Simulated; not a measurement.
# Is this ZrHg3 structure stable?

It comes from a database structure that was distorted and then relaxed.

Level of theory: DFT PBE, scalar-relativistic, plane waves, PAW. Settings of the last relaxation (4-atom cell): 420 eV, 10×10×10 k points, Gaussian smearing of 0.10 eV, collinear spin.

```xyz
4
Lattice="4.4472 0.0000 0.0000 0.0000 4.4472 0.0000 0.0000 0.0000 4.4472" Properties=species:S:1:pos:R:3 pbc="T T T"
Zr    2.2236    2.2236    2.2236
Hg    0.0000    0.0000    2.2236
Hg    0.0000    2.2236    0.0000
Hg    2.2236    0.0000    0.0000
```

Energies over the elements count from the elements' standard structures at the same level, with no fitted energy shifts. The references include crystalline Hg.

Question: These tests were run: energy against the elements; phonons at Γ; elastic tensor. What do they show?

Answer:

| test | result |
| --- | --- |
| energy against the elements | −0.08 eV/atom |
| phonons at Γ | lowest optical mode 55 cm⁻¹ |
| elastic tensor | least eigenvalue 27 GPa |

It fails none of these tests. Competing phases weren't compared here. Phonons away from Γ weren't computed.

Spin–orbit coupling, which can matter for Hg, is left out. The run for the phonons used a 10×10×10 k mesh and Fermi–Dirac smearing of 0.15 eV. The run for the elastic tensor used a 10×10×10 k mesh and Fermi–Dirac smearing of 0.15 eV.

Wall-clock times, where recorded: PBE single point (2 runs, 4 to 8 atoms), 11 to 13 s each; PBE cell relaxation (2 runs, 4 to 8 atoms), 71 s to 3.4 min each; PBE elastic-constant run (4 atoms), 4.1 min; PBE phonon run, 14 min. They ran on one thread of Intel Xeon at 2.5 GHz (Skylake/Cascade Lake). This isn't a like-for-like benchmark. The hosts were shared with other jobs. The program was a development build.
